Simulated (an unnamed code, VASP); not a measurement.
# One calculation of Cr, two programs

```
Cr
1.0
     2.15836    0.00000    0.00000
    -1.07918    1.86919    0.00000
     0.00000    0.00000    3.54786
Cr
2
Direct
  0.33333 0.66667 0.25000
  0.66667 0.33333 0.75000
```

Change from the starting cell: volume scaled by 0.6, LAPW.

Alike in both runs: task single point; functional PBE; k mesh 17 × 17 × 9; occupations fermi-dirac, width 0.1 eV; no spin polarisation.

```csv
,VASP,unnamed code
version,VASP 6.6.1,unnamed code
potentials or method,"VASP PAW PBE potentials, release 64 (Cr_pv), cutoff 520 eV","all-electron LAPW, scalar-relativistic"
```

```tsv
	VASP	unnamed code	unnamed code less VASP
pressure (GPa)	327.5	319.7	-7.77
largest component of the traceless stress (GPa)	0.11	0.17	+0.069
```

The unnamed code ran all-electron here, so the differences hold the error of VASP's frozen core and of both bases.

Caveats: the cell as given lies far from equilibrium; so large a pressure means that the cell lies far from this level's equilibrium, or that cutoff or potentials fall short (VASP); the run has no spin polarisation. Spin polarisation is off, so any magnetic state and its effect on volume and gap are missing.

Cost of the runs:

- unnamed code: 32 s of wall time on 1 thread of an Arm Neoverse V2, started by `dft run input.yaml --threads 1 --pin off --max-ram 2048MiB --backend cpu --events-out ev --progress --plain --runs-dir out`.

Each time is that of a single run on a host shared with other jobs, which can slow it. A run may also have computed things that aren't shown. The unnamed code was a development build.
